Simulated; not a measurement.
**Band transport in TePdO**

Computed with DFT PBEsol, scalar-relativistic, plane waves, PAW. Cutoff 420 eV, 15×15×10 k-points (Γ-centred), Fermi-Dirac smearing of 0.15 eV. No spin polarisation.

The cell, relaxed at this level:
```xyz
3
Lattice="3.5570 0.0000 0.0000 -1.7785 3.0805 0.0000 0.0000 0.0000 4.2702" Properties=species:S:1:pos:R:3 pbc="T T T"
Te    0.0000    2.0536    1.3941
Pd    0.0000    0.0000   -0.1594
O     1.7785    1.0268    3.0355
```

The cell was built by swapping an element in a database structure (itself possibly hypothetical) and relaxing; it need not be the stable form of this composition. In a metal these results depend on the k mesh and the smearing. Spin polarisation was left out, and a magnetic state may lie lower. Spin–orbit coupling is left out, which matters for heavy elements. A semilocal functional can close a gap that the real compound has.

Constant relaxation time and rigid bands. The levels are interpolated over the whole zone and filled by a Fermi function at the stated temperature, with the chemical potential set by the electron count. Seebeck coefficients of a few μV/K are small differences and uncertain even in sign.

Q: Give the Drude plasma energies, the density of states at the chemical potential and σ/τ at 300 K.

A:
```json
{
 "Plasma energy xx, yy, zz": "2.46, 2.46, 2.26 eV",
 "Density of states (thermally broadened)": "0.58 states/eV/cell",
 "Conductivity over τ, xx, yy, zz": "1.2, 1.2, 1.0 ×10²⁰ (Ω·m·s)⁻¹"
}
```

Q: And the Seebeck coefficient (μV/K)?

A:
```csv
T (K),Sxx,Syy,Szz
300,-21.6,-21.6,-8.3
600,-35.8,-35.8,-17.1
900,-36.3,-36.3,-21.6
```

Cost: 4 timed runs behind this needed 1.6 s to 10 min of wall time each, on 1 to 4 threads (processor not recorded). Among them: PBEsol single point, 10 min on one thread. The program was a development build.
